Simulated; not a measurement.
**Formation energy of YbSn in the CuAu-type structure**

Method: PBE, scalar-relativistic; no spin polarisation; PAW, 420 eV, Γ-centred 10×10×8 mesh, 0.05 eV Gaussian smearing; PAW files: the program's generated set soft_2.

The start was a prototype's sites filled with these elements; the Crystallography Open Database holds the compound in this structure.

Symmetry: P4/mmm, No. 123, tetragonal system. Conventional cell: a = 3.490 Å, b = 3.490 Å, c = 4.427 Å, α = 90.00°, β = 90.00°, γ = 90.00°. Yb (site symmetry 4/mmm) has 8 Sn at 3.32 Å and 4 Yb at 3.49 Å as nearest neighbours. Around Sn (site symmetry 4/mmm) lie 8 Yb at 3.32 Å and 4 Sn at 3.49 Å. (Shells end 15 % past the nearest neighbour.)

The elements were computed in their standard states with the same datasets, cutoff and functional. Tin is taken as white (β) tin. Absolute energies hang on the potentials; compare differences alone.

Energy of the relaxed cell (2 atoms, smearing extrapolated to zero): -19820.462 eV. Elements, in eV/atom: Yb -13795.026, Sn -6024.173.

What is the formation energy?

[-19820.462 − (1 × -13795.026 + 1 × -6024.173)] / 2 = -0.63 eV/atom, or -61 kJ per mole of atoms.

The value is for 0 K, without zero-point energy. A negative value shows stability against the elements alone, not against other compounds or structures.

Without a U the 4f levels of Yb lie too near the Fermi level, so their share of the states there, and what hangs on it, is overstated. For elements this heavy, spin–orbit coupling would shift levels and gaps; it isn't included here. Spin polarisation wasn't allowed in this run, so with an open shell this may not be the ground state.

Run time: the PBE single point behind this (2 atoms in its input) took 7 s on 2 threads of AMD EPYC 9R45 (Zen 5), with a peak memory of 0.61 GiB. Command: `dft run input.yaml --threads 2 --pin off --max-ram 2662MiB --backend cpu --events-out ev --progress --plain --runs-dir out`. The host was shared, and the program was a development build.
